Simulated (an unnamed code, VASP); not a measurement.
Two plane-wave programs on Fe

INCAR

```
PREC     = Accurate       # precision mode
ENCUT    = 520            # plane-wave cutoff, eV
EDIFF    = 1E-6           # SCF threshold, eV
ISMEAR   = -1             # smearing method
SIGMA    = 0.1            # smearing width, eV
LREAL    = False          # projectors in reciprocal space
LASPH    = True           # aspherical terms in the spheres
NELM     = 80             # most SCF steps
ALGO     = Normal         # electronic algorithm
ISIF     = 2              # what is computed and relaxed
LWAVE    = False          # write WAVECAR
LCHARG   = True           # write CHGCAR
GGA      = B5             # functional
ALDAX    = 1.0          
AGGAX    = 1.0          
AGGAC    = 1.0          
ALDAC    = 0.0          
LELF     = True           # ELF
LVHAR    = True         
NBANDS   = 15             # bands
```

Contents of KPOINTS:

```
Automatic mesh
0
Gamma
  12 12 12
```

Contents of POSCAR:

```
Fe
1.0
    0.0000000000      2.3686123378      2.3686123378
    2.3686123378      0.0000000000      2.3686123378
    2.3686123378      2.3686123378      0.0000000000
Fe
2
Direct
    0.1250000000      0.1250000000      0.1250000000
    0.8750000000      0.8750000000      0.8750000000
```

Input for the unnamed code:

```yaml
crystal:
  lattice:
    - [0.0, 2.3686123378, 2.3686123378]
    - [2.3686123378, 0.0, 2.3686123378]
    - [2.3686123378, 2.3686123378, 0.0]
  atoms:
    - { symbol: Fe, position: [0.125, 0.125, 0.125] }
    - { symbol: Fe, position: [0.875, 0.875, 0.875] }
hamiltonian:
  xc: blyp
  pseudopotentials:
    kind: paw
    paw:
      Fe: "pseudopotentials/Fe.paw"
basis:
  ecutwfc: 420
  fft_grid_basis: typed
kpoints:
  mp_grid: { grid: [12, 12, 12], shift: [0, 0, 0] }
magnetization:
  spin_polarized: false
scf:
  occupations: { method: fermi_dirac, width: 0.1 }
  lower_state_search: "off"
output:
  stress: true
```

Alike in both runs: task single point; functional BLYP; k mesh 12 × 12 × 12; occupations fermi-dirac, width 0.1 eV; no spin polarisation.

```csv
,VASP,unnamed code
version,VASP 6.6.1,unnamed code
potentials or method,"VASP PAW PBE potentials, release 64 (Fe)","plane waves (420 eV) with PAW, scalar-relativistic"
plane-wave cutoff (eV),520,420
valence electrons in the cell,16,32
```

|  | VASP | unnamed code | unnamed code less VASP |
| --- | --- | --- | --- |
| pressure (GPa) | 21.3 | 23.4 | +2.02 |

The two sets of potentials don't hold the same shells in valence.

Caveats: so large a pressure means that the cell lies far from this level's equilibrium, or that cutoff or potentials fall short (VASP); the potentials were made for another functional, which shifts forces and pressure (VASP); the run has no spin polarisation. Spin polarisation is off, so any magnetic state and its effect on volume and gap are missing.

Cost of the runs:

- unnamed code: 1.5 s of wall time on 2 threads of an Intel Xeon Platinum 8259CL (Skylake/Cascade Lake).

Each time is that of a single run on a host shared with other jobs, which can slow it. A run may also have computed things that aren't shown. The unnamed code was a development build. These times show the scale of the cost.
